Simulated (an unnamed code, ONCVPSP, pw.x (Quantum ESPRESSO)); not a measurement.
Hf: does the ONCV potential hold in the solid?

| Property | Result |
| --- | --- |
| Element | Hf |
| Generator | ONCVPSP 4.0.1.1 (patched build) |
| Type | optimised norm-conserving Vanderbilt (ONCV) |
| Functional | PBE |
| Relativity | scalar-relativistic |
| Frozen core | [Kr] 4d10 4f14 |
| Valence charge | 12 |
| Reference configuration | 5s2 5p6 5d2 6s2 |
| Partial waves | 5s+6s: rc 1.75 bohr, ncon 4, nbas 8, qcut 8.1 1/bohr, 2 projectors; 5p: rc 1.65 bohr, ncon 4, nbas 8, qcut 9.9 1/bohr, 2 projectors, debl 0.5 Ha; 5d: rc 2.15 bohr, ncon 3, nbas 7, qcut 4.2 1/bohr, 2 projectors, debl 3.8 Ha |
| Local potential | polynomial inside 1.50 bohr (lpopt 5, dvloc0 0 Ha) |
| Core correction | Teter function fitted to the true core (icmod 2), fcfact 0.3 |

In the p channel the program set the typed energies aside and used -1.307, 0.250 Ha.

Atomic tests: cutoffs needed: 28 Ha and 40 Ha (the cutoffs (Ha) at which the residual kinetic energy of the hardest occupied pseudo-wave falls to 1 and 0.1 mHa per electron); ghost test: no bound ghost flagged; GHOST(+) flagged for s at 280.1 eV; configuration tests: 1 of 4 tests not solved or not reliable.

Crystal test: fcc Hf in pw.x 7.5, no spin, 13³ k-points, Fermi–Dirac smearing 0.01 Ry, cutoffs 95/380 Ry. The reference is all-electron LAPW (unnamed code) with the same functional, mesh and smearing; V0 and B0 come from Birch–Murnaghan fits to the pressures at five volumes. Errors are pseudo minus all-electron; Δ is the rms difference of the E(V) curves that follow from these fits, minima aligned, over ±6 % about the mean V0. Mesh and smearing are coarse, so the numbers serve the comparison and aren't converged zero-temperature values; the lattice is a test structure that the element need not adopt.

```
V (Å³/atom)  P all-electron (GPa)  P pseudo (GPa)
     21.547                  5.40            3.76
     22.114                  2.43            0.90
     22.681                 -0.23           -1.66
     23.248                 -2.62           -3.95
     23.815                 -4.76           -6.01
```

All-electron: a0 = 4.490 Å (V0 = 22.63 Å³/atom), B0 = 101.6 GPa.

Pseudopotential: mean pressure error (GPa): -1.44; a0 (Å): 4.469; a0 error (%): -0.48; B0 error (%): +0.8; Δ (meV/atom): 7.2. Atomic configuration tests: 1 of 4 tests not solved or not reliable.

Problem. At the middle volume, how do free energy and pressure move when the wave cutoff is lowered (ecutrho kept at four times it)?

Solution.

```tsv
cutoff (Ry)	shift of F (meV/atom)	shift of P (GPa)
43	+1117.6	-31.81
57	+127.7	-5.56
76	+6.6	-0.39
```

Input at the middle volume:

```
&control
  calculation='scf', prefix='x', pseudo_dir='./', outdir='./tmp', tstress=.true., disk_io='none'
/
&system
  ibrav=0, nat=1, ntyp=1, ecutwfc=95, ecutrho=380, nbnd=14,
  occupations='smearing', smearing='fd', degauss=0.01
/
&electrons
  conv_thr=1e-09, mixing_beta=0.4, electron_maxstep=70
/
ATOMIC_SPECIES
Hf 1.0 Hf.UPF
CELL_PARAMETERS angstrom
  0.00000000 2.24669474 2.24669474
  2.24669474 0.00000000 2.24669474
  2.24669474 2.24669474 0.00000000
ATOMIC_POSITIONS crystal
Hf 0.0000 0.0000 0.0000
K_POINTS automatic
13 13 13 0 0 0
```

```bash
pw.x < Hf.scf.in > Hf.scf.out
```

Lines of the output:

```
Message from routine setup:
     using ibrav=0 with symmetry is DISCOURAGED, use correct ibrav instead
     lattice parameter (alat)  =       6.0042  a.u.
     unit-cell volume          =     153.0590 (a.u.)^3
     number of electrons       =        12.00
     number of Kohn-Sham states=           14
     kinetic-energy cutoff     =      95.0000  Ry
     charge density cutoff     =     380.0000  Ry
     scf convergence threshold =      1.0E-09
     Exchange-correlation= PBE
     number of k points=    84  Fermi-Dirac smearing, width (Ry)=  0.0100
     iteration #  1     ecut=    95.00 Ry     beta= 0.40
     total energy              =    -106.69491725 Ry
     estimated scf accuracy    <       0.01710361 Ry
     iteration #  2     ecut=    95.00 Ry     beta= 0.40
     total energy              =    -106.69464755 Ry
     estimated scf accuracy    <       0.00359258 Ry
     iteration #  3     ecut=    95.00 Ry     beta= 0.40
     total energy              =    -106.69506780 Ry
     estimated scf accuracy    <       0.00015801 Ry
     iteration #  4     ecut=    95.00 Ry     beta= 0.40
     total energy              =    -106.69507705 Ry
     estimated scf accuracy    <       0.00000208 Ry
     iteration #  5     ecut=    95.00 Ry     beta= 0.40
     total energy              =    -106.69507764 Ry
     estimated scf accuracy    <       0.00000011 Ry
     iteration #  6     ecut=    95.00 Ry     beta= 0.40
     total energy              =    -106.69507766 Ry
     estimated scf accuracy    <          2.3E-09 Ry
     iteration #  7     ecut=    95.00 Ry     beta= 0.40
     the Fermi energy is    14.2639 ev
!    total energy              =    -106.69507766 Ry
     estimated scf accuracy    <          2.5E-10 Ry
     smearing contrib. (-TS)   =      -0.00665126 Ry
     The total energy is F=E-TS. E is the sum of the following terms:
     one-electron contribution =     -20.91688461 Ry
     hartree contribution      =      13.99410945 Ry
     xc contribution           =     -22.01288729 Ry
     ewald contribution        =     -77.75276395 Ry
     convergence has been achieved in   7 iterations
          total   stress  (Ry/bohr**3)                   (kbar)     P=      -16.56
     Message from routine punch:
     Nothing written, as per user request (disk_io='none')
```

The run at the middle volume (84 k-points, 7 iterations) took about 59 s on one core of a shared host (Neoverse-N1, 64 threads, 124 GiB, load 50).
